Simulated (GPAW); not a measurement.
Runs of GPAW 26.7.0 on TiO. Symmetry: Pm-3m, No. 221, cubic system. Conventional cell: a = 2.708 Å, b = 2.708 Å, c = 2.708 Å, α = 90.00°, β = 90.00°, γ = 90.00°. Ti (site symmetry m-3m) has 8 O at 2.35 Å as nearest neighbours. O (site symmetry m-3m) has 8 Ti at 2.35 Å as nearest neighbours. The cell comes from a database or a generator and needn't be the stable form of this composition.

```csv
spin,U,fixed moment (μB),start of the occupation matrix,cycles with the matrix held,symmetry,random start of the orbitals,gap on the mesh (eV),pressure (GPa),moment (μB)
"collinear, ferromagnetic start",Ti d U = 6 eV,-,atoms,-,-,-,2.39,3.9,2.00
"collinear, ferromagnetic start",Ti d U = 2 eV,-,atoms,-,-,-,none,-29.9,0.18
"collinear, ferromagnetic start",Ti d U = 6 eV,-,random,10,point_group=False,-,2.39,3.9,2.00
"collinear, ferromagnetic start",Ti d U = 2 eV,-,spherical,9,point_group=False,-,none,-29.9,0.18
"collinear, ferromagnetic start",Ti d U = 9 eV,-,atoms,-,-,-,4.64,8.2,2.00
off,Ti d U = 6 eV,-,atoms,-,-,-,none,(b),-
"collinear, random start",Ti d U = 6 eV,-,atoms,-,point_group=False,yes,none,-23.4,0.22
"collinear, random start",Ti d U = 6 eV,-0.9,atoms,-,-,-,-,(a),0.90
"collinear, ferromagnetic start",Ti d U = 2 eV,2.0,atoms,-,-,-,-,-8.0,2.00
"collinear, random start",Ti d U = 2 eV,-,atoms,-,point_group=False,yes,none,-29.9,0.18
off,Ti d U = 2 eV,-,atoms,-,-,-,none,-30.0,-
"collinear, ferromagnetic start",Ti d U = 2 eV,-,random,14,point_group=False,-,none,-29.9,0.18
```

Alike in all rows: task single point from a typed occupation; level LDA+U; potentials or basis the program's PAW data sets (release 1.2.1) made for this functional, pw; cell as given; k mesh 7 × 7 × 7; cutoff (eV) 600; smearing gaussian 0.05 eV.

Estimate the missing entries.

(a) -16.6; (b) -23.6.

Caveats: the cutoff is short for stress and forces, so pressures can be off by a GPa or more; the pressure on the cell as given is tens of GPa (some runs); an odd mesh through Γ misses points on the zone boundary, where band edges often lie (some runs); the occupation matrix was held by a function in the script for the first cycles and then freed (some runs); the end state hangs on it (some runs); U without spin polarisation on a metal has little footing (some runs); the total moment is fixed, so each spin has its own Fermi level (some runs).

A gap of «none» marks a metal or a gap under the smearing width.

Time and hardware: 12 timed runs behind this (inputs of 2 atoms) took 3.4 s to 11 min of wall time each (median 31 s), on one thread of various Intel Xeon processors. The hosts were shared with other jobs, which can slow a run.
